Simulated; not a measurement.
A plane-wave DFT run (scalar-relativistic PAW potentials unless the input names others): input and command.

```yaml
crystal:
  lattice:
    - [-1.2762883325, 1.2762883325, 4.0176132596]
    - [1.2762883325, -1.2762883325, 4.0176132596]
    - [1.2762883325, 1.2762883325, -4.0176132596]
  atoms:
    - { symbol: Be, position: [0.6751573651, 0.6751573651, 0.0], spin: 2.0 }
    - { symbol: Be, position: [0.3248426349, 0.3248426349, 0.0] }
    - { symbol: Fe, position: [0.0, 0.0, 0.0], spin: 0.79 }
basis:
  ecutwfc: 420
kpoints:
  mp_grid: { grid: [24, 24, 24] }
hamiltonian:
  xc: pbe
scf:
  occupations: { method: gaussian, width: 0.1 }
  max_iter: 100
output:
  forces: true
  eigenvalues: true
  stress: true
```

```bash
dft run input.yaml --threads 1 --pin off --max-ram 2560MiB --backend cpu --events-out ev --progress --plain --runs-dir out
```

Question: What will the program do with this input?

Answer: The program refuses it, because of a moment without spin polarisation (magnetization: {"spin_polarized": true} → not typed; crystal.atoms[0].spin: not typed → 2.0). With the sound run's settings it is accepted.

Abridged log:
```
Error: inconsistent input (magnetization.spin_polarized): false but per-atom `spin:`, `per_species`, `initial_magnetization`, `magnetic_field`, or `spin_locking` is set
```